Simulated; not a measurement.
Method: DFT PBE, scalar-relativistic, plane waves, PAW. All cells share a 420 eV cutoff and Γ-centred k meshes spaced at most about 0.3 Å⁻¹ (about 0.25 or finer for metals, 2π included). No spin polarisation.

Temperature and zero-point effects are left out.

Compare these two cells of Ge5F, each relaxed at this level.

1.

Space group P6/mmm (No. 191). a = 5.184 Å, b = 5.184 Å, c = 5.092 Å, α = 90.00°, β = 90.00°, γ = 120.00°
```
atom  site  symmetry       x       y       z
  Ge    3g       mmm  0.0000  0.5000  0.5000
  Ge    2c      -6m2  0.3333  0.6667  0.0000
   F    1a     6/mmm  0.0000  0.0000  0.0000
```

2.

Space group P4/mmm (No. 123). a = 5.962 Å, b = 5.962 Å, c = 4.123 Å, α = 90.00°, β = 90.00°, γ = 90.00°
```tsv
atom	site	symmetry	x	y	z
Ge	4m	m2m.	0.2914	0.0000	0.5000
Ge	1c	4/mmm	0.5000	0.5000	0.0000
F	1d	4/mmm	0.5000	0.5000	0.5000
```

Question: Which is lower in energy, and by how much?

Answer: Cell 1 is lower, by 104 meV/atom. Cell 1 has space group P6/mmm (No. 191), 19.8 Å³/atom and no gap on its mesh; cell 2 has space group P4/mmm (No. 123), 24.4 Å³/atom and no gap. Counting Ge atoms around F (those within 1.25 times the shortest such distance or 1.15 times the sum of covalent radii; a plus sign parts nearer from farther groups; the shortest distance is added where it is long for a bond), cell 1 has F 6+12 from 3.0 Å and cell 2 has F 2. Cell 1 and cell 2 both hold Ge–Ge nets. Even the lower one lies +0.04 eV/atom against the reference forms of the elements (uncorrected), a margin that errors in the energy of the gaseous reference can exceed. Both come from invented guesses. The lowest form computed isn't among them: it has space group P6/mmm (No. 191), 17.3 Å³/atom and lies 149 meV/atom below the best shown.

No dispersion correction is applied, so the spacing and binding between layers, chains or molecules are poorly described (P4/mmm), and this can change margins and order among such cells. Cells relaxed within their symmetry can be saddle points. Some types were kept out of the candidates beforehand, so the set may lack a known form.
